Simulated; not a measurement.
input.yaml

```yaml
crystal:
  lattice:
    - [-2.1435229535, 2.1435229535, 2.1435229535]
    - [2.1435229535, -2.1435229535, 2.1435229535]
    - [2.1435229535, 2.1435229535, -2.1435229535]
  atoms:
    - { symbol: Na, position: [0.0, 0.0, 0.0] }
hamiltonian:
  xc: rpbe
  pseudopotentials:
    kind: paw_fr
    paw:
      Na: "pseudopotentials/Na.paw"
basis:
  ecutwfc: 420
  fft_grid_basis: typed
kpoints:
  mp_grid: { grid: [10, 10, 10], shift: [0, 0, 0] }
magnetization:
  noncollinear: true
  spin_orbit: true
scf:
  occupations: { method: fermi_dirac, width: 0.1 }
```

and its output:

```
Engine: dft, aarch64-unknown-linux-gnu
Pseudopotentials: kind: paw_fr
Pseudopotential: Na, paw_fr, valence charge 9, recommended cutoff 420 eV (normal) 
Functional definition: RPBE
  parameter kappa = 0.804
  parameter beta = 0.06672455060314922
  exchange = rpbe_x(kappa = kappa, mu = beta*pi^2/3)
  correlation = pbe_c(beta = beta)
non-collinear run that drives no moment, with spin-orbit: no starting moment large enough to seed its density (crystal.atoms[].spin), no starting occupations that ask for one, no magnetisation constraint and no magnetic field, so the semilocal B_xc is pinned to zero
Crystal: 1 atoms, lattice volume = 39.395 Å³
Basis set: ecut = 420 eV, 767 PW (Γ)
Bands: 18, of which v1, the nominal top of the filled ones, is band 9 counted from 1 (8 counted from 0)
Symmetry: 48 space group operations + 48 with time reversal
Magnetic group: BNS 229.141 (UNI 1643), of the structure as read, at distance tolerance 3.4e-5 Å
k-points: 47 of 1000
Projection manifold: j_resolved (fully-relativistic pseudo-atomic orbitals)
Non-local potential: Na, projectors of the file, l = 0: 3, l = 1: 4, l = 2: 2
PAW form: soft (Blöchl's): semilocal exchange-correlation on the pseudo side does not see the compensation charge
PAW frozen core: Na, regenerated for the run's functional, and the local potential with it (the file was generated under x = pbe(κ = 0.804, μ = 0.2195149727645171), c = pbe(β = 0.06672455060314922))
PAW one-centre angular grid: Na, 110 points (default); XC on 96 Gauss nodes
Initial density: superposition of atomic densities (chi_scale 0.1, normalization cell)
Initial wavefunctions: pseudopotential atomic-orbital guess
Functional: x = rpbe, c = pbe(β = 0.06672455060314922)
SCF iter   1: F=—  HF=-1489.132534 eV  |F-HF|=—  |Δ(HF+E_count)|=         —  Δρ=3.78e-3  dr2=1.14e-2  dr2_m=0.00e0 (ungated)  ethr=3.10e-3  |M|=0.00e0 ∫|m|=0.00e0 μB  |m|>n=0.0e0 m-floor=0.0e0 τ_xc=0.0e0  β_m=0.30  ⟨swp⟩=5.4  Hψ=2004  notcnv=0  defer=6
spin=Noncollinear: Kerker preconditioning applied to the charge; magnetization (m_x, m_y, m_z) channels mix plain (no charge-response kernel on spin).
SCF iter   2: F=—  HF=-1489.132841 eV  |F-HF|=—  |Δ(HF+E_count)|=   3.08e-4  Δρ=3.21e-3  dr2=8.23e-3  dr2_m=0.00e0 (ungated)  ethr=1.27e-4  |M|=0.00e0 ∫|m|=0.00e0 μB  |m|>n=0.0e0 m-floor=0.0e0 τ_xc=0.0e0  β_m=0.41  ⟨swp⟩=1.2  Hψ=620  notcnv=0  defer=20
SCF iter   3: F=—  HF=-1489.133261 eV  |F-HF|=—  |Δ(HF+E_count)|=   4.20e-4  Δρ=1.35e-3  dr2=1.22e-3  dr2_m=0.00e0 (ungated)  ethr=9.14e-5  |M|=0.00e0 ∫|m|=0.00e0 μB  |m|>n=0.0e0 m-floor=0.0e0 τ_xc=0.0e0  β_m=0.48  ⟨swp⟩=2.0  Hψ=457  notcnv=0  defer=24
SCF iter   4: F=—  HF=-1489.133124 eV  |F-HF|=—  |Δ(HF+E_count)|=   1.37e-4  Δρ=4.37e-4  dr2=2.60e-5  dr2_m=0.00e0 (ungated)  ethr=1.36e-5  |M|=0.00e0 ∫|m|=0.00e0 μB  |m|>n=0.0e0 m-floor=0.0e0 τ_xc=0.0e0  β_m=0.74  ⟨swp⟩=1.0  Hψ=362  notcnv=0  defer=24
SCF iter   5: F=—  HF=-1489.133167 eV  |F-HF|=—  |Δ(HF+E_count)|=   4.26e-5  Δρ=5.65e-5  dr2=8.46e-7  dr2_m=0.00e0 (ungated)  ethr=2.88e-7  |M|=0.00e0 ∫|m|=0.00e0 μB  |m|>n=0.0e0 m-floor=0.0e0 τ_xc=0.0e0  β_m=0.87  ⟨swp⟩=2.0  Hψ=569  notcnv=0  defer=24
SCF iter   6: F=-1489.133171 eV  HF=-1489.133171 eV  |F-HF|=9.41e-8  |Δ(HF+E_count)|=   3.88e-6  Δρ=1.22e-5  dr2=5.88e-8  dr2_m=0.00e0 (ungated)  ethr=1.11e-9  |M|=0.00e0 ∫|m|=0.00e0 μB  |m|>n=0.0e0 m-floor=0.0e0 τ_xc=0.0e0  ⟨swp⟩=2.5  Hψ=834  notcnv=0
SCF 1 converged in 6 iterations: F = -1489.133171 eV  dr2 = 5.88e-8
SCF converged after 6 iterations
Magnetization: |M| = 0.0000 μB,  M = (+0.0000, +0.0000, +0.0000) μB
Absolute magnetization: 0.0000 μB (∫|m|)
  site 0: m = (+0.0000, +0.0000, +0.0000) μB, |m| = 0.0000 μB  (R = 1.53 Å)
Free energy (F): -1489.133171 eV
Harris-Foulkes:  -1489.133171 eV  (|F-HF|=9.41e-8)
Internal energy: -1489.114353 eV  (E = F + TS)
E sigma→0 (E₀):  -1489.123762 eV
Entropy (-TS):   -0.018818 eV (-18.818 meV/atom)
Fermi energy:    1.582454 eV
--- Per-component energies (eV) ---
  E_band       = -242.913140
  E_kinetic    = 120.123450
  E_local      = -1460.440898  (includes V_loc(G=0)·N_el)
  E_nonlocal   = 114.705290
  E_hartree    = 535.669228
  E_xc         = -38.678331
  E_vxc        = -49.345961  (∫ρ·V_xc dr)
  E_paw        = -265.407129  (= ΣΔE_a)
  E_vpaw       = -39.288656  (= ΣTr[D̂ρ^β])
  E_aug_tail   = -0.000042  (compensation charges beyond the density's cutoff)
  E_ewald      = -495.060874
  E_core_change = -0.025046  (= ΣΔE_core)
  E_smearing   = -0.018818  (= −TS)
  E_closure    = -0.000000  (closes the sum)
  Σ components = -1489.133171   (vs F -1489.133171, Δ=0.00e0)
```

Cost: a run of the calculation behind this took 1.3 s (wall time) on 4 threads (processor not recorded). The program was a development build.
